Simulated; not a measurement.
The calculation used DFT PBE, scalar-relativistic, plane waves, PAW. All cells share a 420 eV cutoff and Γ-centred k meshes spaced about 0.3 Å⁻¹ or finer (0.25 for metals, 2π included). No spin polarisation in the final relaxations.

Temperature and zero-point effects are left out. All come from trial cells, and lower structures may exist.

Question: These unrelaxed guesses for Sn3O2 are each relaxed within their symmetry. Order them by the energy at which they end, lowest first.
A.

```
CELL_PARAMETERS angstrom
3.80000 0.00000 0.00000
0.00000 3.80000 0.00000
0.00000 0.00000 13.50000
ATOMIC_POSITIONS crystal
Sn 0.00000 0.50000 0.26500
Sn 0.50000 0.00000 0.09500
Sn 0.50000 0.00000 0.73500
Sn 0.00000 0.50000 0.90500
Sn 0.50000 0.00000 0.44000
Sn 0.00000 0.50000 0.56000
O 0.50000 0.50000 0.18000
O 0.00000 0.00000 0.18000
O 0.50000 0.50000 0.82000
O 0.00000 0.00000 0.82000
```

B.

```
CELL_PARAMETERS angstrom
-1.90000 1.90000 6.75000
1.90000 -1.90000 6.75000
1.90000 1.90000 -6.75000
ATOMIC_POSITIONS crystal
Sn 0.66500 0.66500 0.00000
Sn 0.33500 0.33500 0.00000
Sn 0.00000 0.00000 0.00000
O 0.25000 0.75000 0.50000
O 0.75000 0.25000 0.50000
```

C.

```
CELL_PARAMETERS angstrom
3.80000 0.00000 0.00000
0.00000 3.80000 0.00000
0.00000 0.00000 6.75000
ATOMIC_POSITIONS crystal
Sn 0.50000 0.00000 0.83000
Sn 0.00000 0.50000 0.17000
Sn 0.00000 0.00000 0.50000
O 0.00000 0.00000 0.00000
O 0.50000 0.50000 0.00000
```

Answer: A (ends in P4/nmm, 0 meV/atom), B (ends in I4/mmm, 98 meV/atom), C (ends in P-4m2, 124 meV/atom).

No dispersion correction is applied, so the spacing and binding between layers, chains or molecules are poorly described (P4/nmm), and this can change margins and order among such cells. The P4/nmm cell has imaginary phonons, to 66i cm⁻¹ on its k mesh, which in a cell without a gap can be an artefact. Without a clear test, and held by symmetry: I4/mmm and P-4m2.

Some structure types and database cells were kept out of the candidates from the start, so a known form may be missing.

Cost: 6 of the runs behind this (PBE cell relaxation; inputs of 5 to 10 atoms) took 26 s to 3.7 min of wall time each (median 57 s), on one thread of Arm Neoverse V2. Launch command: `dft run input.yaml --threads 1 --pin off --max-ram 2560MiB --backend cpu --events-out ev --progress --plain --runs-dir out`. The hosts were shared with other jobs. The program was a development build.
